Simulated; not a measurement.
Pressure against volume in MgRe

The structure comes from a generated guess, relaxed at this level; another structure or a mixture of phases may lie lower.

Method: DFT PBE, scalar-relativistic, plane waves, PAW. Plane waves to 420 eV, a 10×10×10 mesh through Γ for the 4-atom cell and 0.10 eV Gaussian smearing; no spin polarisation.

Space group Fd-3m:1 (No. 227). a = 6.295 Å, b = 6.295 Å, c = 6.295 Å, α = 90.00°, β = 90.00°, γ = 90.00°
```csv
atom,site,symmetry,x,y,z
Mg,8a,-43m,0.2500,0.2500,0.2500
Re,8b,-43m,0.0000,0.0000,0.5000
```

The cell was set to several volumes, with shape and atoms relaxed at each where symmetry leaves them free. Pressure is positive in compression, and energies count from the lowest row. No row has a gap on its mesh.

| row | V (Å³/atom) | P (GPa) | ΔE (meV/atom) |
| --- | --- | --- | --- |
| 1 | 13.722 | 28.88 | 150.5 |
| 2 | 14.190 | ? | ? |
| 3 | 14.657 | 12.14 | 33.5 |
| 4 | 15.125 | 5.58 | 7.9 |
| 5 | 15.593 | 0.00 | 0.0 |
| 6 | 16.061 | -4.76 | 7.2 |
| 7 | 16.528 | -8.81 | 27.2 |
| 8 | 17.152 | -13.29 | 70.5 |

**Question.** Find B = −V·ΔP/ΔV from rows 4 and 6 and from rows 1 and 3, and from the two its slope B′ and its value B0 at zero pressure.

**Answer.** Rows 4 and 6 give −(15.125 + 16.061)/2 × (-4.76 − (5.58))/(16.061 − 15.125) = 172.3 GPa at a mean pressure of 0.41 GPa. Rows 1 and 3 give −(13.722 + 14.657)/2 × (12.14 − (28.88))/(14.657 − 13.722) = 254.0 GPa at a mean pressure of 20.51 GPa. So B′ = (254.0 − 172.3)/(20.51 − (0.41)) = 4.06 and B0 = 172.3 − 4.06 × (0.41) = 170.6 GPa. A third-order Birch–Murnaghan fit to all the energies gives B0 = 171.5 GPa and B′ = 4.3.

**Question.** Estimate the pressure and energy of row 2.

**Answer.** From row 5, V0 = 15.593 × (1 + (0.00)/170.6) = 15.593 Å³/atom. Murnaghan's form P = (B0/B′)·[(V0/V)^B′ − 1] gives (170.6/4.06) × [(15.593/14.190)^4.06 − 1] = 19.60 GPa; the computed pressure is 19.84 GPa, so the estimate is off by -0.24 GPa. The work of compression from row 3, with the mean of the two pressures, gives ΔE = 33.5 + (19.60 + 12.14)/2 × (14.657 − 14.190)/160.2 × 1000 = 79.8 meV/atom (1 eV/Å³ = 160.2 GPa); the computed value is 79.8 meV/atom.

These runs have no spin–orbit coupling, which can matter for Re. All volumes keep the k mesh of the relaxed cell. A later test with randomly moved atoms came back to the same energy, though modes that don't fit the test's cell weren't probed.

Wall times with 4 atoms in the input, where recorded: PBE single point (7 runs), 7.4 to 12 s each; PBE cell relaxation (2 runs), 49 s to 2.9 min each. They ran on one thread of Intel Xeon at 2.5 GHz (Skylake/Cascade Lake). Launch command: `dft run input.yaml --threads 1 --pin off --max-ram 2560MiB --backend cpu --events-out ev --progress --plain --runs-dir out`. Each time covers all that its run computed. The hosts were shared, and the program was a development build.
